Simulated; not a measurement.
Level of theory: DFT PBE, scalar-relativistic, plane waves, PAW. Settings: cutoff 420 eV, Γ-centred meshes spaced at most about 0.3 Å⁻¹, and about 0.25 Å⁻¹ or finer for metals (2π included), Gaussian smearing. No spin polarisation.

All energies are static (0 K, no zero-point motion).

Compare these two cells of ScTi2O2, each relaxed at this level.

A.

```
CELL_PARAMETERS angstrom
-1.55970 2.04529 4.80953
1.55970 -2.04529 4.80953
1.55970 2.04529 -4.80953
ATOMIC_POSITIONS crystal
Sc 0.00000 0.00000 0.00000
Ti 0.31596 0.31596 0.00000
Ti 0.68404 0.68404 0.00000
O 0.16010 0.66011 0.50000
O 0.83989 0.33990 0.50000
```

B.

```
CELL_PARAMETERS angstrom
1.52394 0.87985 7.41013
-1.52394 0.87985 7.41013
0.00000 -1.75970 7.41013
ATOMIC_POSITIONS crystal
Sc 0.00000 0.00000 0.00000
Ti 0.78252 0.78252 0.78252
Ti 0.21748 0.21748 0.21748
O 0.60830 0.60830 0.60830
O 0.39170 0.39170 0.39170
```

**Question.** Which would you expect to be lower, and how large is the difference?

**Answer.** B is lower, by 78 meV/atom. A has space group Immm (No. 71), 12.3 Å³/atom and no gap on its mesh; B has space group R-3m (No. 166), 11.9 Å³/atom and no gap. Counting O atoms around Sc and Ti (those within 1.25 times the shortest such distance or 1.15 times the sum of covalent radii, 1.27 where that leaves under three), A has Sc 4, Ti 4 and B has Sc 6, Ti 3. Origin: A, invented; B, invented, then shaken at random and relaxed again.

In Immm, R-3m an odd number of electrons in the primitive cell allows no gap without spin; a larger cell or a magnetic state could open one. A magnetic state wasn't ruled out in cells without spin, among them Immm, R-3m. Cells relaxed within their symmetry can be saddle points.
